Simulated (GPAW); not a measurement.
# CuO (P4_2/mmc) in GPAW: reference runs

How does CuO come out in PBE? The cell is run as given.

Everything below comes from runs of GPAW 26.7.0. Logs are shortened: lines on timing, memory, paths and dates and some standing lists are left out, and cuts for length are marked. The log counts tension as positive stress, the text compression.

### 1 The crystal as given

The structure is tetragonal, space group P4_2/mmc (No. 131). Conventional cell: a = 3.422 Å, b = 3.422 Å, c = 4.260 Å, α = 90.00°, β = 90.00°, γ = 90.00°. Cu (site symmetry mmm) is surrounded by 4 O at 2.02 Å. O (site symmetry -4m2) is surrounded by 4 Cu at 2.02 Å and 2 O at 2.13 Å.

Measurements of this composition are mostly on another form, of space group No. 15.

### 2 Single point, PBE

run.py

```python
from ase import Atoms
from ase.dft.bandgap import bandgap
from ase.io import write
from ase.units import Bohr, GPa
from gpaw import GPAW, PW
from gpaw.elf import elf_from_dft_calculation

atoms = Atoms(['Cu', 'Cu', 'O', 'O'],
              cell=[[3.42205097, 0.0, 0.0],
                    [0.0, 3.42205097, 0.0],
                    [0.0, 0.0, 4.26046148]],
              scaled_positions=[[0.0, 0.5, 0.0],
                                [0.5, 0.0, 0.5],
                                [0.0, 0.0, 0.25],
                                [0.0, 0.0, 0.75]],
              pbc=True)

calc = GPAW(mode=PW(800),
            xc='PBE',
            kpts={'size': (8, 8, 6), 'gamma': True},
            occupations={'name': 'fermi-dirac', 'width': 0.05},
            nbands=33,
            convergence={'density': 1e-05, 'energy': 1e-05},
            maxiter=150,
            txt='gpaw.txt')
atoms.calc = calc
energy = atoms.get_potential_energy()
forces = atoms.get_forces()
stress = atoms.get_stress()
calc.write('gs.gpw')
write('result.traj', atoms)
print(f'Energy: {energy:.6f} eV')
print('Forces (eV/A):')
print(forces.round(4))
print('Stress (GPa):', (stress / GPa).round(3))
print('Fermi level:', round(calc.get_fermi_level(), 4), 'eV')
print(f'Gap: {bandgap(calc)[0]:.4f} eV, direct: {bandgap(calc, direct=True)[0]:.4f} eV')

# fields on the real-space grid
write('density.cube', atoms, data=calc.get_pseudo_density() * Bohr**3)
write('potential.cube', atoms, data=calc.get_electrostatic_potential())
write('elf.cube', atoms, data=elf_from_dft_calculation(calc).data)
```

Potentials or basis: GPAW PAW data sets (gpaw-data 1.2.1), pw.

The run is started by

```bash
$ OMP_NUM_THREADS=1 python run.py
```

gpaw.txt:

```text
__  _  _
 | _ |_)|_||  |
 |__||  | ||/\| - 26.7.0

Input parameters:
  mode=PW(ecut=800.0),
  convergence={'density': 1e-05, 'energy': 1e-05},
  kpts=MonkhorstPack(size=(8, 8, 6), gamma=True),
  maxiter=150,
  nbands=33,
  occupations=Occupations(name='fermi-dirac', width=0.05),
  xc=XC(name='PBE')

Diagonalizing LCAO Hamiltonian
Converting LCAO to pw mode
   .-------.
  /|       |
 * |       |
 O |       |
 | |       |
 | .-Cu----.
 OCu      /
 *-------*

Atoms  # Å, Bohr magnetons
|   | symbol |        x |        y |        z |    initial magnetic moments |
|---|--------|----------|----------|----------|-----------------------------|
| 0 |     Cu | 0.000000 | 1.711025 | 0.000000 | ( 0.0000,  0.0000,  0.0000) |
| 1 |     Cu | 1.711025 | 0.000000 | 2.130231 | ( 0.0000,  0.0000,  0.0000) |
| 2 |      O | 0.000000 | 0.000000 | 1.065115 | ( 0.0000,  0.0000,  0.0000) |
| 3 |      O | 0.000000 | 0.000000 | 3.195346 | ( 0.0000,  0.0000,  0.0000) |

Unit cell  # Å
| periodic |        x |        y |        z |  lengths |    angles |
|----------|----------|----------|----------|----------|-----------|
|      yes | 3.422051 | 0.000000 | 0.000000 | 3.422051 | 90.000000 |
|      yes | 0.000000 | 3.422051 | 0.000000 | 3.422051 | 90.000000 |
|      yes | 0.000000 | 0.000000 | 4.260461 | 4.260461 | 90.000000 |

Number of symmetries: 8
Symmetry operations  # r_c * U_cc + t_c -> r_c
|   | kind |            matrix            |
|---|------|------------------------------|
| 0 |  E   |  1, 0, 0,  0, 1, 0,  0, 0, 1 |
| 1 |  σ   |  1, 0, 0,  0, 1, 0,  0, 0,-1 |
| 2 |  σ   |  1, 0, 0,  0,-1, 0,  0, 0, 1 |
| 3 |  C2  |  1, 0, 0,  0,-1, 0,  0, 0,-1 |
| 4 |  σ   | -1, 0, 0,  0, 1, 0,  0, 0, 1 |
| 5 |  C2  | -1, 0, 0,  0, 1, 0,  0, 0,-1 |
| 6 |  C2  | -1, 0, 0,  0,-1, 0,  0, 0, 1 |
| 7 |  i   | -1, 0, 0,  0,-1, 0,  0, 0,-1 |

BZ-sampling:
  Number of BZ points: 384
  Number of IBZ points: 100

  Monkhorst-Pack size: [8, 8, 6]
  Monkhorst-Pack shift: [0.0625, 0.0625, 0.08333333333333333]

K-points  # in reciprocal-cell coordinates
|     |                                coordinates |     weight |
|-----|--------------------------------------------|------------|
|   0 | (  0.00000000,   0.00000000,   0.00000000) | 0.00260417 |
|   1 | (  0.00000000,   0.00000000,   0.16666667) | 0.00520833 |
|   2 | (  0.00000000,   0.00000000,   0.33333333) | 0.00520833 |
|   3 | (  0.00000000,   0.00000000,   0.50000000) | 0.00260417 |
|   4 | (  0.00000000,   0.12500000,   0.00000000) | 0.00520833 |
|   5 | (  0.00000000,   0.12500000,   0.16666667) | 0.01041667 |
|   6 | (  0.00000000,   0.12500000,   0.33333333) | 0.01041667 |
|   7 | (  0.00000000,   0.12500000,   0.50000000) | 0.00520833 |
|   8 | (  0.00000000,   0.25000000,   0.00000000) | 0.00520833 |
|   9 | (  0.00000000,   0.25000000,   0.16666667) | 0.01041667 |
| ... |                                            |            |
|  99 | (  0.50000000,   0.50000000,   0.50000000) | 0.00260417 |

Plane wave coefficients: 2584
Cutoff: 800.0 eV

Spin-components: 1 (collinear spins)
Bands:           33
Projectors:      22
Spin-degeneracy: 2
Datatype:        complex128

Parallelization:
  kpt:    1
  domain: 1
  band:   1

Density:
  Valence electrons: 34.0
  Components: 1
  Grid points: [24 24 28]
  Charge: 0.0  # |e|

Potential:
  Grid points: [24 24 28]

species:
  Cu:
    name:    Copper
    Z:       29.0
    valence: 11
    core:    18
    charge:  0.0  # [|e|]
    compensation charges:
      type: gauss
      rc: 0.33  # [Å]
      lmax: 2
    cutoffs:
      filter: 2.06  # [Å]
      core: 2.43  # [Å]
    projectors
    | kind |    occ | energy [eV] | rcut [Å] |
    |------|--------|-------------|----------|
    |   4s |  1.000 |      -4.609 |    1.164 |
    |   4p |  0.000 |      -0.698 |    1.164 |
    |   3d | 10.000 |      -5.039 |    1.058 |
    |    s |        |      22.603 |    1.164 |
    |    p |        |      26.513 |    1.164 |
    |    d |        |      22.172 |    1.058 |

    Using partial waves for Cu as LCAO basis

  O:
    name:    Oxygen
    Z:       8.0
    valence: 6
    core:    2
    charge:  0.0  # [|e|]
    compensation charges:
      type: gauss
      rc: 0.21  # [Å]
      lmax: 2
    cutoffs:
      filter: 1.17  # [Å]
      core: 0.83  # [Å]
    projectors
    | kind |    occ | energy [eV] | rcut [Å] |
    |------|--------|-------------|----------|
    |   2s |  2.000 |     -23.961 |    0.688 |
    |   2p |  4.000 |      -9.029 |    0.598 |
    |    s |        |       3.251 |    0.688 |
    |    p |        |      18.182 |    0.598 |
    |    d |        |       0.000 |    0.619 |

    Using partial waves for O as LCAO basis

Reference energy: -94124.608285  # eV

eigensolver:
  PPCG
  Converge bands: occupied
  niter=2

density mixing:
  MSR1-Mixer
  Pratt-step length: 0.05
  Maximum mixing coefficient: 0.75
  Old densities: 10
  SVD Regularization: 0.005
  Good broyden scale: 1.0
  Trust region scale: 1.0
  Backstep threshold: 4.0
  History deletion threshold: 6.0
  Fourier metric: weight=20.0, sigma=0.015

occupation numbers:
  Fermi-Dirac:
    width: 0.0500  # eV

poisson solver:
  ecut: 6400.0  # eV

xc functional:
  name: PBE with 2 nearest neighbor stencil

convergence criteria:
[... 6 lines left out ...]
|iter     | |      energy | eigst |  dens |
|---------|-|-------------|-------|-------|
|iter:   1| |  -25.309069 | +0.12 |       |
|iter:   2| |  -21.969949 | -1.70 | -0.84 |
|iter:   3| |  -18.833564 | -1.13 | -0.96 |
|iter:   4| |  -18.621084 | -2.48 | -1.44 |
|iter:   5| |  -18.589212 | -2.98 | -1.72 |
|iter:   6| |  -18.606059 | -3.39 | -2.31 |
|iter:   7| |  -18.584859 | -3.66 | -2.11 |
|iter:   8| |  -18.584693 | -5.59 | -2.82 |
|iter:   9| |  -18.584677c| -5.57 | -3.08 |
|iter:  10| |  -18.584676c| -7.63c| -4.02 |
|iter:  11| |  -18.584674c| -8.12c| -4.40 |
|iter:  12| |  -18.584674c| -8.86c| -5.23c|

Converged in 12 steps
Energy contributions relative to reference atoms: (reference = -94124.608285)

Energy contributions:
  Kinetic:          -5.141825
  Coulomb:          -1.770627
  Zero:              0.593597
  External:          0.000000
  Xc:              -12.256027
  Entropy:          -0.019586
  Spinorbit:         0.000000
  ----------------------------
  Free energy:     -18.594467
  Extrapolated:    -18.584674

dipole moment: (-26.668375, -26.668374, -9.190684)  # |e|*Ang

Fermi level: 4.668
Eigenvalues  # (at kpt = [0.000, 0.000, 0.000])
| band index |      eig [eV] | occ [0-2] |
|------------|---------------|-----------|
|          0 |       -15.378 |     2.000 |
|        ... |               |           |
|          7 |         1.024 |     2.000 |
|          8 |         1.875 |     2.000 |
|          9 |         2.130 |     2.000 |
|         10 |         2.308 |     2.000 |
|         11 |         2.415 |     2.000 |
|         12 |         2.415 |     2.000 |
[... 8 lines left out ...]
|         21 |        14.303 |     0.000 |
|         22 |        15.881 |     0.000 |
|        ... |               |           |
|         32 |        28.159 |     0.000 |

No gap
No difference between direct/indirect transitions

Forces  # eV/Ang
|       x |       y |        z |
|---------|---------|----------|
| 0.00000 | 0.00000 |  0.00000 |  # Cu   0
| 0.00000 | 0.00000 |  0.00000 |  # Cu   1
| 0.00000 | 0.00000 |  0.00000 |  # O    2
| 0.00000 | 0.00000 | -0.00000 |  # O    3

Stress tensor  # eV/Ang^3
|        x |        y |         z |
|----------|----------|-----------|
| 0.084049 | 0.000000 |  0.000000 |
| 0.000000 | 0.084048 |  0.000000 |
| 0.000000 | 0.000000 | -0.137789 |

# Writing to gs.gpw (mode='')
```

Run time: 3.1 min. Hardware: 1 thread of Arm Neoverse V1, shared host; peak memory 0.34 GiB.

Results:

| Quantity | Value |
| --- | --- |
| Free energy | -18.5945 eV |
| Pressure | -1.6 GPa |
| Band gap on the k mesh | none (metal or under the smearing width) |

Stress tensor (GPa, compression positive):
```
-13.47   0.00   0.00
  0.00 -13.47   0.00
  0.00   0.00  22.08
```

Caveat: with this Cu data set, volumes or pressures lay over 1.5 % or 2 GPa off other programs in two to four cells of ten; the run has no spin polarisation; semilocal functionals often make such compounds metallic where correlation or magnetic order opens a gap, which also shifts bond lengths. With open d or f shells a metallic result of PBE can be an artefact of self-interaction; +U or a hybrid may open a gap.
